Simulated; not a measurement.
Theory: DFT PBE, scalar-relativistic, plane waves, PAW. Settings: cutoff 420 eV, Γ-centred meshes spaced at most about 0.3 Å⁻¹, and about 0.25 Å⁻¹ or finer for metals (2π included), Gaussian smearing. Spin is collinear in cells that carry moments; the others ran without spin or lost their moments.

These are static total energies at zero pressure.

Question: Order these relaxed structures of Ti2Te2S by energy, lowest first, with the energy over the lowest of them.
A. (no moments) Space group R-3m (No. 166), trigonal, a = 3.618 Å, c = 31.338 Å. Around Ti lie 3 S at 2.44 Å and 3 Te at 2.80 Å; Te is surrounded by 3 Ti at 2.80 Å; around S lie 6 Ti at 2.44 Å.
B. (parallel moments up to 0.4 μB) Space group Immm (No. 71), orthorhombic, a = 3.616 Å, b = 5.608 Å, c = 11.627 Å. Ti is surrounded by 2 S at 2.39 Å and 4 Te at 2.84–2.85 Å; Te has 4 Ti at 2.84–2.85 Å; around S lie 4 Ti at 2.39 Å.
C. (no moments) Space group R-3m (No. 166), trigonal, a = 3.568 Å, c = 32.334 Å. Around Ti lie 3 S at 2.47 Å and 3 Te at 2.80 Å; around Te lie 3 Ti at 2.80 Å, 1 S at 3.26 Å and 6 Te at 3.57 Å; S is surrounded by 6 Ti at 2.47 Å and 2 Te at 3.26 Å.

Answer: A (0 meV/atom), C (91 meV/atom), B (124 meV/atom). Counting S or Te atoms around Ti (for each partner element, those within 1.25 times its shortest distance or 1.15 times the sum of covalent radii, where it is the nearest in units of that sum or under 1.3): A has Ti 6; C has Ti 6; B has Ti 6. All come from invented guesses.

No dispersion correction is applied, so the spacing and binding between layers, chains or molecules are poorly described (R-3m at 23.7 Å³/atom, R-3m at 23.8 Å³/atom), and this can change margins and order among such cells. These runs have no spin–orbit coupling, which can matter for Te. Another magnetic order may lie lower. Cells relaxed within their symmetry can be saddle points. Some candidate types were left out of the draw beforehand, so a known form may be missing.
